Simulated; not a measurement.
All numbers below come from DFT PBE, scalar-relativistic, plane waves, PAW. Cutoff 420 eV, Γ-centred meshes of about 0.25 Å⁻¹ or finer for metals and 0.3 Å⁻¹ for insulators (2π included), Gaussian smearing. No spin polarisation.

These relaxed cells of Ta4Ge all derive from the bcc lattice, more or less distorted, and differ in how Ta and Ge are arranged on its sites.

Cell 1.

```cif
data_structure
_symmetry_space_group_name_H-M 'R-3m:H'
_symmetry_Int_Tables_number 166
_cell_length_a 4.6765
_cell_length_b 4.6765
_cell_length_c 14.0660
_cell_angle_alpha 90.000
_cell_angle_beta 90.000
_cell_angle_gamma 120.000
_cell_volume 266.41
loop_
_atom_site_label
_atom_site_type_symbol
_atom_site_symmetry_multiplicity
_atom_site_Wyckoff_symbol
_atom_site_fract_x
_atom_site_fract_y
_atom_site_fract_z
_atom_site_occupancy
Ta1 Ta 6 c 0.66667 0.33333 0.73562 1
Ta2 Ta 6 c 0.00000 0.00000 0.79892 1
Ge1 Ge 3 a 0.00000 0.00000 0.00000 1
```

Cell 2.

```cif
data_structure
_symmetry_space_group_name_H-M 'I4/mmm'
_symmetry_Int_Tables_number 139
_cell_length_a 3.4048
_cell_length_b 3.4048
_cell_length_c 15.1460
_cell_angle_alpha 90.000
_cell_angle_beta 90.000
_cell_angle_gamma 90.000
_cell_volume 175.59
loop_
_atom_site_label
_atom_site_type_symbol
_atom_site_symmetry_multiplicity
_atom_site_Wyckoff_symbol
_atom_site_fract_x
_atom_site_fract_y
_atom_site_fract_z
_atom_site_occupancy
Ta1 Ta 4 e 0.00000 0.00000 0.19642 1
Ta2 Ta 4 e 0.00000 0.00000 0.40599 1
Ge1 Ge 2 a 0.00000 0.00000 0.00000 1
```

Cell 3.

```cif
data_structure
_symmetry_space_group_name_H-M 'I4/m'
_symmetry_Int_Tables_number 87
_cell_length_a 7.1590
_cell_length_b 7.1590
_cell_length_c 3.4843
_cell_angle_alpha 90.000
_cell_angle_beta 90.000
_cell_angle_gamma 90.000
_cell_volume 178.57
loop_
_atom_site_label
_atom_site_type_symbol
_atom_site_symmetry_multiplicity
_atom_site_Wyckoff_symbol
_atom_site_fract_x
_atom_site_fract_y
_atom_site_fract_z
_atom_site_occupancy
Ta1 Ta 8 h 0.79930 0.59295 0.00000 1
Ge1 Ge 2 a 0.00000 0.00000 0.00000 1
```

**Question.** Which ordering is lowest in energy, and how far above it lie the others?

**Answer.** Cell 2 (I4/mmm) is lowest; cell 3 (I4/m) lies 86 meV/atom higher and cell 1 (R-3m) lies 176 meV/atom higher. Cell 2, 17.6 Å³/atom, no gap on its mesh: around Ta on its first site lie 8 Ta at 2.86–2.90 Å, 1 Ge at 2.98 Å, 1 Ta at 3.17 Å and 4 Ta at 3.40 Å; around Ta on its second site lie 4 Ge at 2.80 Å, 5 Ta at 2.85–2.86 Å, 1 Ta at 3.17 Å and 4 Ta at 3.40 Å; Ge has 8 Ta at 2.80 Å, 2 Ta at 2.98 Å and 4 Ge at 3.40 Å. Cell 3, 17.9 Å³/atom, no gap on its mesh: around Ta lie 6 Ta at 2.84–2.93 Å, 2 Ge at 2.84 Å, 3 Ta at 3.17 Å, 1 Ge at 3.25 Å and 2 Ta at 3.48 Å; around Ge lie 8 Ta at 2.84 Å, 4 Ta at 3.25 Å and 2 Ge at 3.48 Å. Cell 1, 17.8 Å³/atom, no gap on its mesh: Ta on its first site has 5 Ta at 2.75–2.84 Å, 3 Ge at 2.87 Å and 6 Ta at 3.28–3.32 Å; Ta on its second site is surrounded by 1 Ge at 2.83 Å, 7 Ta at 2.83–2.87 Å, 3 Ta at 3.28 Å and 3 Ge at 3.28 Å; Ge is surrounded by 8 Ta at 2.83–2.87 Å and 6 Ta at 3.28 Å.

Spin–orbit coupling, which can matter for Ta, is left out. Cells relaxed within their symmetry can be saddle points. Other orderings may lie lower. Some structure types and database cells were kept out of the candidates from the start, so a known form may be missing.

Wall time of the runs, where recorded: PBE cell relaxation (3 runs, 5 atoms), 3.4 to 6.8 min each on one thread; PBE phonon run, 19 min on 3 threads. They ran on AMD EPYC 7R43 (Zen 3). Launch command of the longest: `dft run input.yaml --threads 3 --pin off --max-ram 7680MiB --backend cpu --events-out ev --progress --plain --runs-dir out`. The times give a sense of scale, and aren't a controlled comparison. The hosts were shared, and the program was a development build.
